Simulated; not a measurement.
**Li2GePbS4: a short molecular-dynamics run**

A trajectory of Li2GePbS4, a slab with 8 atoms that was not relaxed first: 30 steps of 1 fs under a Nosé-Hoover thermostat at 2000 K.

Program: an electronic-structure code. Level of theory: DFT PBE, plane waves, PAW, scalar-relativistic, no spin polarisation. These are calculated values, not measurements.

### Step 1. Starting point

The cell holds 8 atoms (GeLi2PbS4): a = 5.984 Å, b = 5.977 Å, c = 14.390 Å, α = 90.00°, β = 90.00°, γ = 100.95°.

As a file:

```cif
data_structure
_symmetry_space_group_name_H-M 'P 1'
_symmetry_Int_Tables_number 1
_cell_length_a 5.9840
_cell_length_b 5.9772
_cell_length_c 14.3896
_cell_angle_alpha 90.000
_cell_angle_beta 90.000
_cell_angle_gamma 100.953
_cell_volume 505.30
loop_
_atom_site_label
_atom_site_type_symbol
_atom_site_fract_x
_atom_site_fract_y
_atom_site_fract_z
_atom_site_occupancy
Pb1 Pb 0.58813 0.58631 0.23572 1
Ge1 Ge 0.10455 0.08203 0.26435 1
S1 S 0.24760 0.28856 0.09651 1
S2 S 0.12364 0.75433 0.26054 1
S3 S 0.74786 0.74819 0.06520 1
S4 S 0.74840 0.18178 0.24484 1
Li1 Li 0.56866 0.07994 0.08612 1
Li2 Li 0.13836 0.57443 0.10325 1
```

### Step 2. The run

File input.yaml:

```yaml
crystal:
  lattice:
    - [5.983988, 0.0, 0.0]
    - [-1.135709, 5.868294, 0.0]
    - [0.0, 0.0, 14.389614]
  atoms:
    - { symbol: Pb, position: [0.588133, 0.58631, 0.235717] }
    - { symbol: Ge, position: [0.104555, 0.082027, 0.264351] }
    - { symbol: S, position: [0.247604, 0.288559, 0.096514] }
    - { symbol: S, position: [0.123643, 0.754335, 0.260535] }
    - { symbol: S, position: [0.747857, 0.748192, 0.065204] }
    - { symbol: S, position: [0.748405, 0.181779, 0.244837] }
    - { symbol: Li, position: [0.568662, 0.079939, 0.086123] }
    - { symbol: Li, position: [0.138359, 0.574426, 0.103245] }
kpoints:
  mp_grid: { grid: [3, 3, 1] }
magnetization:
  spin_polarized: false
scf:
  occupations: { method: fermi_dirac, width: 0.1 }
hamiltonian:
  pseudopotentials: { kind: paw }
  xc: pbe
basis:
  ecutwfc: 420
md:
  timestep: 1.0
  n_steps: 30
  ensemble: nvt_nose_hoover
  temperature: 2000.0
  initial_velocities: maxwell_boltzmann
  seed: 990285
```

Started as:

```sh
> dft run input.yaml --threads 2 --pin off --max-ram 2560MiB --backend cpu --events-out ev --progress --plain --runs-dir out
```

**Question.** What will these runs give? Wanted: temperature, first and last step; temperature, second half; potential energy, second half; largest change of the conserved energy; mean square displacement, second half.

As calculated:

| quantity | value |
| --- | --- |
| length | 30 steps of 1 fs |
| temperature, first and last step | 2000 and 1667 K |
| temperature, second half | mean 2056 K, from 1660 to 2589 K |
| potential energy, second half | -9 meV/atom from the start |
| largest change of the conserved energy | 0.23 meV/atom |
| mean square displacement, second half | Li 0.372, S 0.089, Ge 0.042, Pb 0.004 Å² |

What this shows: Against a set 2000 K the second half averages 2056 K, going from 2589 to 1667 K over that half. The conserved energy strays from its start by at most 0.23 meV/atom, under 0.1 % of the mean kinetic energy, so a step of 1 fs is short enough over this time. The farthest move is 0.93 Å against a mean nearest distance of 2.2 Å: a large displacement, and the run is too short to tell whether atoms leave their places. 30 fs on 8 atoms is far too short and small for converged averages.

The run behind this (8 atoms in its input) took 85 s of wall time on 2 threads of Arm Neoverse V2, with a peak memory of 0.7 GiB. The host was shared, so the time is rough. The program was a development build.
